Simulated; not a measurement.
Computed with DFT PBE, scalar-relativistic, plane waves, PAW. All cells share a 420 eV cutoff and Γ-centred k meshes spaced about 0.3 Å⁻¹ or finer (0.25 for metals, 2π included). No spin polarisation.

These are static total energies at zero pressure.

Compare these two cells of Si5P3, each relaxed at this level.

A. Space group P-3m1 (No. 164), trigonal, a = 3.622 Å, c = 31.757 Å. Si on its first site is surrounded by 3 P at 2.31 Å and 1 Si at 2.34 Å; Si on its second site is surrounded by 3 P at 2.31 Å and 1 Si at 2.35 Å; around Si on its third site lie 4 Si at 2.28–2.35 Å; Si on its fourth site is surrounded by 3 P at 2.31 Å and 1 Si at 2.36 Å; around P on its first site lie 3 Si at 2.31 Å; 3 more sites not described.

B. Space group P-43m (No. 215), cubic, a = 5.356 Å. Si on a site of symmetry -43m is surrounded by 4 Si at 2.35 Å; Si on a site of symmetry 3m is surrounded by 3 P at 2.31 Å and 1 Si at 2.35 Å; P is surrounded by 4 Si at 2.31 Å.

Task: Which would you expect to be lower, and how large is the difference?

Result: A is lower, by 219 meV/atom. A has space group P-3m1 (No. 164), 22.5 Å³/atom and a gap of 0.61 eV on its mesh; B has Si and P ordered on diamond sites, space group P-43m (No. 215), 19.2 Å³/atom and no gap. Counting P atoms around Si (those within 1.25 times the shortest such distance or 1.15 times the sum of covalent radii, 1.27 where that leaves under three; the shortest distance is added where it exceeds 1.18 times the sum of covalent radii; a slash parts the counts of unlike sites), A has Si 3/4 from 3.9 Å/3+3 from 3.9 Å and B has Si 3/12 from 3.8 Å. A holds Si–Si nets (shortest 2.28 Å); B holds Si–Si units of three or more atoms (shortest 2.35 Å). Both come from trial cells of a structure search.

Weakly bound directions are ill-defined at this level, which has no dispersion term (P-3m1), and this can change margins and order among such cells. Kohn–Sham gaps at this level usually fall short of measured ones. In P-43m an odd number of electrons in the primitive cell allows no gap without spin; a larger cell or a magnetic state could open one. With atoms moved at random, A came back. B had no clear such test and can be a saddle point.

Wall time of the runs, where recorded: PBE cell relaxation (2 runs, 8 to 16 atoms), 59 s to 6.4 min each on one thread; PBE phonon run, 22 min on 3 threads. They ran on Intel Xeon at 2.5 GHz (Skylake/Cascade Lake). Launch command of the longest: `dft run input.yaml --threads 3 --pin off --max-ram 7680MiB --backend cpu --events-out ev --progress --plain --runs-dir out`. This isn't a like-for-like benchmark. The hosts were shared, so the times are rough. The program was a development build.
